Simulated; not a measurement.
Level of theory: DFT PBE, scalar-relativistic, plane waves, PAW. Settings: cutoff 420 eV, Γ-centred meshes spaced at most about 0.3 Å⁻¹, and about 0.25 Å⁻¹ or finer for metals (2π included), Gaussian smearing. No spin polarisation.

All energies are static (0 K, no zero-point motion).

Question: Order these relaxed structures of Nb₂SnB₂O by energy, lowest first, with the energy over the lowest of them.
1.

```
CELL_PARAMETERS angstrom
-2.19135 2.19135 4.88433
2.19135 -2.19135 4.88433
2.19135 2.19135 -4.88433
ATOMIC_POSITIONS crystal
Nb 0.70137 0.70137 0.00000
Nb 0.29863 0.29863 0.00000
Sn 0.00000 0.00000 0.00000
B 0.75000 0.25000 0.50000
B 0.25000 0.75000 0.50000
O 0.50000 0.50000 0.00000
```

2.

```
CELL_PARAMETERS angstrom
3.35806 0.00000 0.00000
-1.67903 2.90816 0.00000
0.00000 0.00000 9.47303
ATOMIC_POSITIONS crystal
Nb 0.00000 0.00000 0.29678
Nb 0.00000 0.00000 0.70322
Sn 0.00000 0.00000 0.00000
B 0.33333 0.66667 0.17359
B 0.66667 0.33333 0.82640
O 0.00000 0.00000 0.50000
```

3.

```
CELL_PARAMETERS angstrom
4.83328 -3.08281 0.00000
4.83328 3.08281 0.00000
0.00000 0.00000 6.03891
ATOMIC_POSITIONS crystal
Nb 0.08465 0.52487 0.75000
Nb 0.52487 0.08465 0.25000
Nb 0.47513 0.91535 0.75000
Nb 0.91535 0.47513 0.25000
Sn 0.82656 0.17344 0.75000
Sn 0.17344 0.82656 0.25000
B 0.80214 0.80214 0.50000
B 0.19786 0.19786 0.00000
B 0.19786 0.19786 0.50000
B 0.80214 0.80214 0.00000
O 0.35184 0.64816 0.75000
O 0.64816 0.35184 0.25000
```

Answer: 3 (0 meV/atom), 1 (32 meV/atom), 2 (195 meV/atom). Forms: cell 3 Cmcm; cell 1 I4/mmm; cell 2 P-3m1. Counting B, Nb or Sn atoms around O (for each partner element, those within 1.25 times its shortest distance or 1.15 times the sum of covalent radii, where it is the nearest in units of that sum or under 1.3): cell 3 has O 2; cell 1 has O 2; cell 2 has O 2. Origin: cell 1 and cell 2, invented; cell 3, invented, then shaken at random and relaxed again.

A magnetic state wasn't ruled out in cells without spin, among them Cmcm, I4/mmm, P-3m1. Cells relaxed within their symmetry can be saddle points. Some candidate types were left out of the draw beforehand, so a known form may be missing.
